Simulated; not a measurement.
Zincblende SnS: a relaxation of cell and atoms (PBE). The start is a rough guess from atomic radii.

```yaml
crystal:
  lattice:
    - [0.0, 2.7530370236, 2.7530370236]
    - [2.7530370236, 0.0, 2.7530370236]
    - [2.7530370236, 2.7530370236, 0.0]
  atoms:
    - { symbol: Sn, position: [0.0, 0.0, 0.0] }
    - { symbol: S, position: [0.25, 0.25, 0.25] }
kpoints:
  mp_grid: { grid: [8, 8, 8] }
hamiltonian:
  xc: pbe
scf:
  occupations: { method: fermi_dirac, width: 0.02 }
relax:
  f_tol: 0.005
  cell: {}
```

The output follows, shortened, with numbered blanks.
```
Functional definition: PBE
Crystal: 2 atoms, lattice volume = 41.732 Å³
Basis set: ecut = 420 eV, 869 PW (Γ)
[1]
Symmetry: 24 space group operations
Space group: F-43m (ITA 216)
k-points: 29 of 512 (time reversal used)
relax step 1: F+E_penalty+E_count = -6924.20010467 eV  P = +40.632 GPa  Ω = 41.732 Å³
--- Relaxed structure (8 steps of the walk, 8 accepted, 2 SCFs on fresh bases) ---
[2]
```

Question: Fill in the blanks. They hold the relaxed structure, the band count.

Answer:
```
[1]
Bands: 14, of which v1, the nominal top of the filled ones, is band 10 counted from 1 (9 counted from 0)
[2]
  F+E_penalty+E_count = -6926.62840807 eV
  cell:  # Å, volume = 69.4916 Å³
    - [0.000000, 3.263128, 3.263128]
    - [3.263128, 0.000000, 3.263128]
    - [3.263128, 3.263128, 0.000000]
  atoms:
    - { symbol: Sn, position: [0.000000, 0.000000, 0.000000] }
    - { symbol: S, position: [0.250000, 0.250000, 0.250000] }
```
The trailing digits, and the zero of the energies, depend on the potentials and thresholds.

Run as `dft run input.yaml --threads 2 --pin off --max-ram 2211MiB --backend cpu --events-out ev --progress --plain --runs-dir out`. Wall time 8.2 s on 2 threads of Arm Neoverse V2, with other jobs on the host; peak host memory 0.35 GiB.

Note: simulated data, non-magnetic, for a generated structure that need not be the stable one.
